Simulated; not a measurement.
LaScN2, ordered on the wurtzite lattice (P3m1) with 4 atoms a cell, relaxed with r2SCAN in a PAW code. Space group P3m1 (No. 156), trigonal; conventional cell a = 3.820 Å, c = 5.720 Å, 18.07 Å³ an atom. Around Sc lie 4 N at 2.04–2.24 Å; around La lie 4 N at 2.32–2.57 Å; around N lie 1 Sc at 2.04 Å and 3 La at 2.32 Å; around N lie 3 Sc at 2.24 Å and 1 La at 2.57 Å.

The axes x, y and z are those of this cell:
```
CELL_PARAMETERS angstrom
3.81986 0.00000 0.00000
-1.90993 3.30810 0.00000
0.00000 0.00000 5.71957
ATOMIC_POSITIONS crystal
Sc 0.33333 0.66667 0.99611
La 0.66667 0.33333 0.47649
N 0.33333 0.66667 0.35227
N 0.66667 0.33333 0.92513
```

Unstrained: With PBE the valence top lies at M and the conduction bottom at Γ, 1.989 eV higher; the smallest vertical gap, at Γ, is 2.305 eV. The r2SCAN gap is indirect, 2.354 eV (M to Γ), below the direct gap of 2.650 eV at Γ–M (0.83 of the way from Γ). The HSE06 gap is indirect, 3.007 eV (M to Γ), below the direct gap of 3.377 eV at Γ–M (0.67 of the way from Γ). Meshes: PBE 12×12×4, r2SCAN 12×12×4, HSE06 6×6×4. Strains are changes of length per length. After each strain the atoms were relaxed again with r2SCAN within the symmetry that the strain leaves, so tilts or polar shifts that break it weren't tested; points keep the names that they have in the unstrained zone. These are computed values for a spin-unpolarised cell that may be hypothetical; none is a measurement.

Q: Estimate what uniaxial +0.36 % along x, other directions held does to the gap.

A: PBE: the gap goes from 1.989 to 1.977 eV (-0.012 eV). r2SCAN: the gap goes from 2.354 to 2.341 eV (-0.013 eV). The r2SCAN energy rises by 0.1 meV an atom.

Spin-orbit coupling is left out.

Where an edge lies off the special points, it is a point of the mesh or the k point where a search put PBE's edge or least direct gap, reused for the other functionals, whose own edges may lie a little apart.

The meshes of the hybrids are coarse, so their gaps aren't converged to the digits shown.

Wall time of the runs with 4 atoms in the input: PBE band structure, 4.5 s on 2 threads; PBE relaxation, 15 s on 2 threads; PBE single point, 16 s on 4 threads; r2SCAN single point (2 runs), 7.8 to 38 s each on 2 to 4 threads; r2SCAN relaxation, 31 s on 2 threads; HSE06 single point, 93 s on 2 threads. They ran on Intel Xeon Gold 6455B (Sapphire Rapids), where recorded. Launch command of the longest: `dft run input.yaml --threads 2 --pin off --max-ram 2211MiB --backend cpu --events-out ev --progress --plain --runs-dir out`. This isn't a like-for-like benchmark. Some hosts were shared with other jobs. The program was a development build.
